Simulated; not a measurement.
## LuP (zincblende) under strain

LuP (zincblende), relaxed with r2SCAN in a plane-wave code. Space group F-43m (No. 216), cubic; conventional cell a = 6.137 Å, 28.90 Å³ an atom. Lu is surrounded by 4 P at 2.66 Å; P is surrounded by 4 Lu at 2.66 Å.

The axes x, y and z are those of this cell:
```
Lu P
1.0
     0.00000    3.06875    3.06875
     3.06875    0.00000    3.06875
     3.06875    3.06875    0.00000
Lu P
1 1
Cartesian
  0.0000 0.0000 0.0000
  1.5344 1.5344 1.5344
```

Unstrained: The PBE gap is direct at X: 1.677 eV. The r2SCAN gap is direct at X: 1.984 eV. With HSE06 the gap is 2.436 eV and direct, at X. Meshes: PBE 8×8×8, r2SCAN 8×8×8, HSE06 6×6×6. Strains are changes of length per length, and xy shears are angles. After each strain the atoms were relaxed again with r2SCAN within the symmetry that the strain leaves, so tilts or polar shifts that break it weren't tested; points keep the names that they have in the unstrained zone. Values at 0 K without nuclear motion; spin polarisation is off, and the phase may be a hypothetical one.

Changes of the least gap in eV (an overlap counts as a negative gap):
```json
{"strain": "xy shear, engineering strain (angle) +3.95 %", "volume change (%)": "0.0", "space group": "Imm2", "PBE": "-0.128", "r2SCAN": "-0.134", "HSE06": "-0.144", "energy rise, r2SCAN (meV/atom)": "2.6"}
{"strain": "isotropic +5.93 % on every length", "volume change (%)": "+18.9", "space group": "F-43m", "PBE": "+0.190", "r2SCAN": "+0.177", "HSE06": "+0.182", "energy rise, r2SCAN (meV/atom)": "155.0"}
{"strain": "uniaxial +1.84 % along z", "volume change (%)": "+1.8", "space group": "I-4m2", "PBE": "-0.051", "r2SCAN": "-0.054", "HSE06": "-0.057", "energy rise, r2SCAN (meV/atom)": "2.2"}
```

Xy shear, engineering strain (angle) +3.95 %. HSE06: the gap goes from 2.436 to 2.292 eV (-0.144 eV). Stress change with r2SCAN, compression positive: xx 0.00, yy 0.00, zz -0.11, xy -0.73 GPa.

Isotropic +5.93 % on every length. HSE06: the gap goes from 2.436 to 2.618 eV (+0.182 eV). Stress change with r2SCAN, compression positive: xx -7.93, yy -7.93, zz -7.93 GPa. For HSE06, dE_g/d ln V = 1.1 eV over this step.

Uniaxial +1.84 % along z, other directions held. HSE06: the gap goes from 2.436 to 2.379 eV (-0.057 eV). Stress change with r2SCAN, compression positive: xx -1.03, yy -1.03, zz -1.32 GPa.

The runs are scalar-relativistic, without spin-orbit coupling.

The meshes of the hybrids are coarse, so their gaps aren't converged to the digits shown.

Wall-clock times with 2 atoms in the input: PBE single point (4 runs), 2.5 to 7.3 s each; r2SCAN single point (4 runs), 6.5 to 18 s each; HSE06 single point (4 runs), 92 s to 2.2 min each. They ran on 2 to 4 threads of Arm Neoverse N1 (where recorded). Launch command of the longest: `dft run input.yaml --threads 4 --pin off --max-ram 3686MiB --backend cpu --events-out ev --progress --plain --runs-dir out`. Each time covers all that its run computed. Some hosts were shared, so the times are rough. The program was a development build.
